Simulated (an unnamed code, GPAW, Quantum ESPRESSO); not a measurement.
# The valence band of CuI as photoemission sees it, part 4 of 9

Aim: the valence spectrum of CuI from He I to hard X-rays, and which orbitals make each feature.

unnamed code, Quantum ESPRESSO 7.5 and GPAW 26.7.0; DFT, PBEsol, plane-wave PAW, default files, scalar-relativistic (the session's first sound run).

So far. Step 5 (With LDA): At this level the gap is 0.94 eV on the path. Step 6 (Quantum ESPRESSO: self-consistent run): At this level the gap is 1.00 eV on the k-mesh of the self-consistent run, which can miss the band edges.

The database entry behind the starting cell differs from later determinations by our own check (about 0.15 % long (mineral sample)), so it need not match the best structure at ambient conditions.

## Step 7: Quantum ESPRESSO: denser mesh

Level of this step: DFT, PBEsol, plane waves, ultrasoft GBRV pseudopotentials, scalar-relativistic (Quantum ESPRESSO).

The levels for the density of states are solved on the fixed potential, without another SCF cycle.

nscf.in

```
&control
  calculation = 'nscf'
  prefix = 'pes'
  outdir = './tmp'
  pseudo_dir = './pp'
  verbosity = 'high'
/
&system
  ibrav = 0
  nat = 2
  ntyp = 2
  ecutwfc = 40.0
  ecutrho = 200.0
  occupations = 'smearing'
  nbnd = 21
  smearing = 'fd'
  degauss = 0.00147
/
&electrons
  conv_thr = 2e-09
  mixing_beta = 0.5
  electron_maxstep = 120
  diago_full_acc = .true.
/
ATOMIC_SPECIES
I 126.9045 i_pbesol_v1.uspp.F.UPF
Cu 63.5460 cu_pbesol_v1.2.uspp.F.UPF
CELL_PARAMETERS angstrom
 0.000000000 3.031500000 3.031500000
 3.031500000 0.000000000 3.031500000
 3.031500000 3.031500000 0.000000000
ATOMIC_POSITIONS crystal
I 0.000000000 0.000000000 0.000000000
Cu 0.750000000 0.750000000 0.750000000
K_POINTS automatic
12 12 12 0 0 0
```

On the command line:

```sh
$ OMP_NUM_THREADS=1 mpirun -n 4 pw.x -nk 4 -in nscf.in > nscf.out
```

What it wrote:

```text
[banner, memory and clock lines left out]
Program PWSCF v.7.5 starts

          URL

     Atomic positions and unit cell read from directory:
     ./tmp/pes.save/

     Message from routine setup:
     using ibrav=0 with symmetry is DISCOURAGED, use correct ibrav instead

     G-vector sticks info

     bravais-lattice index     =            0
     lattice parameter (alat)  =       8.1016  a.u.
     unit-cell volume          =     376.0099 (a.u.)^3
     number of atoms/cell      =            2
     number of atomic types    =            2
     number of electrons       =        26.00
     number of Kohn-Sham states=           21
     kinetic-energy cutoff     =      40.0000  Ry
     charge density cutoff     =     200.0000  Ry
     Exchange-correlation= SLA  PW   PSX  PSC
                           (   1   4  10   8   0   0   0)

     celldm(1)=   8.101612  celldm(2)=   0.000000  celldm(3)=   0.000000
     celldm(4)=   0.000000  celldm(5)=   0.000000  celldm(6)=   0.000000

     crystal axes: (cart. coord. in units of alat)
               a(1) = (   0.000000   0.707107   0.707107 )
               a(2) = (   0.707107   0.000000   0.707107 )
               a(3) = (   0.707107   0.707107   0.000000 )

     reciprocal axes: (cart. coord. in units 2 pi/alat)
               b(1) = ( -0.707107  0.707107  0.707107 )
               b(2) = (  0.707107 -0.707107  0.707107 )
               b(3) = (  0.707107  0.707107 -0.707107 )

     PseudoPot. # 1 for I  read from file:
     ./pp/i_pbesol_v1.uspp.F.UPF
     Pseudo is Ultrasoft + core correction, Zval =  7.0
     Generated by new atomic code, or converted to UPF format
     Using radial grid of  893 points,  6 beta functions with:
                l(1) =   0
                l(2) =   0
                l(3) =   1
                l(4) =   1
                l(5) =   2
                l(6) =   2
     Q(r) pseudized with  8 coefficients,  rinner =    1.500   1.500   1.500
                                                       1.500   1.500

     PseudoPot. # 2 for Cu read from file:
     ./pp/cu_pbesol_v1.2.uspp.F.UPF
     Pseudo is Ultrasoft + core correction, Zval = 19.0
     Generated by new atomic code, or converted to UPF format
     Using radial grid of  867 points,  6 beta functions with:
                l(1) =   0
                l(2) =   0
                l(3) =   1
                l(4) =   1
                l(5) =   2
                l(6) =   2
     Q(r) pseudized with  8 coefficients,  rinner =    1.150   1.150   1.150
                                                       1.150   1.150

     atomic species   valence    mass     pseudopotential
     I                 7.00   126.90450     I ( 1.00)
     Cu               19.00    63.54600     Cu( 1.00)

     24 Sym. Ops. (no inversion) found

                                    s                        frac. trans.

      isym =  1     identity

 cryst.   s( 1) = (     1          0          0      )
                  (     0          1          0      )
                  (     0          0          1      )

 cart.    s( 1) = (  1.0000000 -0.0000000  0.0000000 )
                  ( -0.0000000  1.0000000  0.0000000 )
                  ( -0.0000000  0.0000000  1.0000000 )

      isym =  2     180 deg rotation - cart. axis [0,0,1]

 cryst.   s( 2) = (     0          1         -1      )
                  (     1          0         -1      )
                  (     0          0         -1      )

 cart.    s( 2) = ( -1.0000000  0.0000000  0.0000000 )
                  (  0.0000000 -1.0000000  0.0000000 )
                  (  0.0000000 -0.0000000  1.0000000 )

      isym =  3     180 deg rotation - cart. axis [0,1,0]

 cryst.   s( 3) = (     0         -1          1      )
                  (     0         -1          0      )
                  (     1         -1          0      )

 cart.    s( 3) = ( -1.0000000 -0.0000000 -0.0000000 )
                  (  0.0000000  1.0000000 -0.0000000 )
                  (  0.0000000  0.0000000 -1.0000000 )

      isym =  4     180 deg rotation - cart. axis [1,0,0]

 cryst.   s( 4) = (    -1          0          0      )
                  (    -1          0          1      )
                  (    -1          1          0      )

 cart.    s( 4) = (  1.0000000  0.0000000 -0.0000000 )
                  ( -0.0000000 -1.0000000 -0.0000000 )
                  ( -0.0000000 -0.0000000 -1.0000000 )

      isym =  5     120 deg rotation - cart. axis [-1,-1,-1]

 cryst.   s( 5) = (     0          0          1      )
[...]
cart.    s( 5) = (  0.0000000  1.0000000 -0.0000000 )
[...]
isym =  6     120 deg rotation - cart. axis [-1,1,1]

 cryst.   s( 6) = (     1         -1          0      )
[...]
cart.    s( 6) = ( -0.0000000 -1.0000000 -0.0000000 )
[...]
isym =  7     120 deg rotation - cart. axis [1,1,-1]

 cryst.   s( 7) = (    -1          1          0      )
[...]
cart.    s( 7) = ( -0.0000000  1.0000000  0.0000000 )
[...]
isym =  8     120 deg rotation - cart. axis [1,-1,1]

 cryst.   s( 8) = (     0          0         -1      )
[...]
cart.    s( 8) = (  0.0000000 -1.0000000  0.0000000 )
[...]
isym =  9     120 deg rotation - cart. axis [1,1,1]

 cryst.   s( 9) = (     0          1          0      )
[...]
cart.    s( 9) = ( -0.0000000  0.0000000  1.0000000 )
[...]
isym = 10     120 deg rotation - cart. axis [-1,1,-1]

 cryst.   s(10) = (    -1          0          1      )
[...]
cart.    s(10) = (  0.0000000 -0.0000000  1.0000000 )
[...]
isym = 11     120 deg rotation - cart. axis [1,-1,-1]

 cryst.   s(11) = (     1          0         -1      )
[...]
cart.    s(11) = (  0.0000000  0.0000000 -1.0000000 )
[...]
isym = 12     120 deg rotation - cart. axis [-1,-1,1]

 cryst.   s(12) = (     0         -1          0      )
[...]
cart.    s(12) = ( -0.0000000 -0.0000000 -1.0000000 )
[...]
isym = 13     inv. 180 deg rotation - cart. axis [1,1,0]

 cryst.   s(13) = (     1          0         -1      )
[...]
cart.    s(13) = (  0.0000000 -1.0000000  0.0000000 )
[...]
isym = 14     inv. 180 deg rotation - cart. axis [1,-1,0]

 cryst.   s(14) = (     0          1          0      )
[...]
cart.    s(14) = ( -0.0000000  1.0000000  0.0000000 )
[...]
1.0000   1.0000   1.0000   1.0000   1.0000   0.0000   0.0000   0.0000
     0.0000   0.0000   0.0000   0.0000   0.0000

          k = 0.1768 0.1768-0.1768 (  1603 PWs)   bands (ev):

  -104.7703 -62.3546 -62.3546 -62.3546  -7.4170   1.7050   2.7369   2.7369
     4.5003   4.5003   5.0871   6.0060   6.0060   8.5472  11.7559  11.7647
    11.7647  15.1314  15.1314  15.1681  18.1026

     occupation numbers
     1.0000   1.0000   1.0000   1.0000   1.0000   1.0000   1.0000   1.0000
     1.0000   1.0000   1.0000   1.0000   1.0000   0.0000   0.0000   0.0000
     0.0000   0.0000   0.0000   0.0000   0.0000

          k = 0.2357 0.2357-0.2357 (  1609 PWs)   bands (ev):

[...]
12.6822  14.9051  15.6455  15.6455  19.6021

     occupation numbers
[...]
0.0000   0.0000   0.0000   0.0000   0.0000

          k = 0.2946 0.2946-0.2946 (  1601 PWs)   bands (ev):

[...]
13.4282  15.0467  16.5682  16.5682  19.4109

     occupation numbers
[...]
0.0000   0.0000   0.0000   0.0000   0.0000

          k =-0.3536-0.3536 0.3536 (  1622 PWs)   bands (ev):

[...]
13.6253  15.3740  17.3619  17.3619  18.6513

     occupation numbers
[...]
0.0000   0.0000   0.0000   0.0000   0.0000

          k = 0.1179 0.0000-0.0000 (  1595 PWs)   bands (ev):

[...]
11.4666  14.8059  15.1626  16.1609  17.3652

     occupation numbers
[...]
0.0000   0.0000   0.0000   0.0000   0.0000

          k = 0.1768 0.0589-0.0589 (  1591 PWs)   bands (ev):

[...]
occupation numbers
[...]
k = 0.2357 0.1179-0.1179 (  1602 PWs)   bands (ev):

[...]
occupation numbers
[...]
k = 0.2946 0.1768-0.1768 (  1601 PWs)   bands (ev):

[...]
occupation numbers
[...]
k = 0.3536 0.2357-0.2357 (  1605 PWs)   bands (ev):

[...]
occupation numbers
[...]
k =-0.2946-0.4125 0.4125 (  1601 PWs)   bands (ev):

[...]
occupation numbers
[...]
k =-0.2357-0.3536 0.3536 (  1608 PWs)   bands (ev):

[...]
occupation numbers
[...]
k =-0.1768-0.2946 0.2946 (  1606 PWs)   bands (ev):

[...]
occupation numbers
[...]
k =-0.1179-0.2357 0.2357 (  1605 PWs)   bands (ev):

[...]
occupation numbers
[...]
k =-0.0589-0.1768 0.1768 (  1598 PWs)   bands (ev):

[...]
k =-0.0000-0.1179 0.1179 (  1588 PWs)   bands (ev):

[...]
k = 0.2357 0.0000-0.0000 (  1591 PWs)   bands (ev):

[...]
k = 0.2946 0.0589-0.0589 (  1601 PWs)   bands (ev):

[...]
k = 0.3536 0.1179-0.1179 (  1611 PWs)   bands (ev):

[...]
k = 0.4125 0.1768-0.1768 (  1605 PWs)   bands (ev):

[...]
k =-0.2357-0.4714 0.4714 (  1607 PWs)   bands (ev):

[...]
k =-0.1768-0.4125 0.4125 (  1600 PWs)   bands (ev):

[...]
k =-0.1179-0.3536 0.3536 (  1598 PWs)   bands (ev):

[...]
k =-0.0589-0.2946 0.2946 (  1599 PWs)   bands (ev):

[...]
k = 0.0000-0.2357 0.2357 (  1604 PWs)   bands (ev):

[...]
k = 0.3536 0.0000 0.0000 (  1612 PWs)   bands (ev):

[...]
k = 0.4125 0.0589-0.0589 (  1607 PWs)   bands (ev):

[...]
k = 0.4714 0.1179-0.1179 (  1612 PWs)   bands (ev):

[...]
k =-0.1768-0.5303 0.5303 (  1609 PWs)   bands (ev):

[...]
k =-0.1179-0.4714 0.4714 (  1607 PWs)   bands (ev):

[...]
k =-0.0589-0.4125 0.4125 (  1599 PWs)   bands (ev):

[...]
k = 0.0000-0.3536 0.3536 (  1604 PWs)   bands (ev):

[...]
k = 0.4714 0.0000-0.0000 (  1624 PWs)   bands (ev):

[...]
k = 0.5303 0.0589-0.0589 (  1616 PWs)   bands (ev):

[...]
k =-0.1179-0.5893 0.5893 (  1619 PWs)   bands (ev):

[...]
k =-0.0589-0.5303 0.5303 (  1612 PWs)   bands (ev):

[...]
k = 0.5893 0.0000-0.0000 (  1608 PWs)   bands (ev):

[...]
k = 0.0000-0.5893 0.5893 (  1606 PWs)   bands (ev):

[...]
k =-0.7071 0.0000 0.0000 (  1604 PWs)   bands (ev):

[...]
k = 0.2357 0.1179 0.0000 (  1603 PWs)   bands (ev):

[...]
k = 0.2946 0.1768-0.0589 (  1604 PWs)   bands (ev):

[...]
k = 0.3536 0.2357-0.1179 (  1602 PWs)   bands (ev):

[...]
k = 0.3536 0.1179 0.0000 (  1607 PWs)   bands (ev):

[...]
k = 0.4125 0.1768-0.0589 (  1608 PWs)   bands (ev):

[...]
k = 0.0000-0.2357 0.3536 (  1596 PWs)   bands (ev):

[...]
k = 0.4714 0.1179-0.0000 (  1611 PWs)   bands (ev):

[...]
k =-0.1179-0.5893 0.7071 (  1611 PWs)   bands (ev):

[...]
k =-0.0589-0.5303 0.6482 (  1615 PWs)   bands (ev):

[...]
k =-0.0000-0.4714 0.5893 (  1610 PWs)   bands (ev):

[...]
k =-0.7071 0.1179-0.0000 (  1612 PWs)   bands (ev):

[...]
k =-0.2357-0.4714 0.7071 (  1610 PWs)   bands (ev):

[...]
occupation numbers
[...]
k =-0.1768-0.4125 0.6482 (  1607 PWs)   bands (ev):

[...]
occupation numbers
[...]
k =-0.1179-0.3536 0.5893 (  1610 PWs)   bands (ev):

[...]
occupation numbers
[...]
k =-0.1179-0.4714 0.7071 (  1618 PWs)   bands (ev):

[...]
occupation numbers
[...]
k =-0.0589-0.4125 0.6482 (  1609 PWs)   bands (ev):

[...]
13.4262  15.8980  17.7507  18.4311  19.6212

     occupation numbers
[...]
0.0000   0.0000   0.0000   0.0000   0.0000

          k = 0.0000-0.3536 0.5893 (  1606 PWs)   bands (ev):

[...]
13.4882  15.5302  16.9705  19.3380  19.7126

     occupation numbers
[...]
0.0000   0.0000   0.0000   0.0000   0.0000

          k =-0.7071 0.2357 0.0000 (  1614 PWs)   bands (ev):

  -104.7702 -62.3547 -62.3546 -62.3546  -6.9297   1.0564   2.0756   2.5376
     4.4571   4.4616   4.5926   4.7830   5.0669  10.1394  10.2401  13.4068
    13.4584  16.5276  18.1260  18.4010  18.7500

     occupation numbers
     1.0000   1.0000   1.0000   1.0000   1.0000   1.0000   1.0000   1.0000
     1.0000   1.0000   1.0000   1.0000   1.0000   0.0000   0.0000   0.0000
     0.0000   0.0000   0.0000   0.0000   0.0000

          k =-0.7071 0.3536 0.0000 (  1604 PWs)   bands (ev):

  -104.7702 -62.3547 -62.3546 -62.3546  -6.9288   1.2370   1.8221   2.5139
     4.4456   4.4503   4.5930   4.7612   5.1068  10.8419  10.9402  12.3171
    12.6687  16.6047  18.1576  18.3225  18.8384

     occupation numbers
     1.0000   1.0000   1.0000   1.0000   1.0000   1.0000   1.0000   1.0000
     1.0000   1.0000   1.0000   1.0000   1.0000   0.0000   0.0000   0.0000
     0.0000   0.0000   0.0000   0.0000   0.0000

     the Fermi energy is     6.8965 ev
     (compare with:     6.8962 eV, computed in scf)

     XML data file, pseudopotentials, collected wavefunctions

```

[end of part 4 of 9]

[Logs are printed without paths, hosts, clocks, repeated set-up lines and the standing remarks that a program may print on its own settings, such as how far it seeks lower states.]

[Hosts, paths, dates, database ids (printed as entryN), source tags and the programs' standing remarks are cut or masked in the printed files.]

[Maps of the electrostatic potential energy from the unnamed code leave out the sawtooth potential of an applied field or a dipole correction, so their vacuum need not be flat; work functions include it.]

[Peak lists hold at most the 14 tallest peaks of each spectrum; further lines can be left out.]
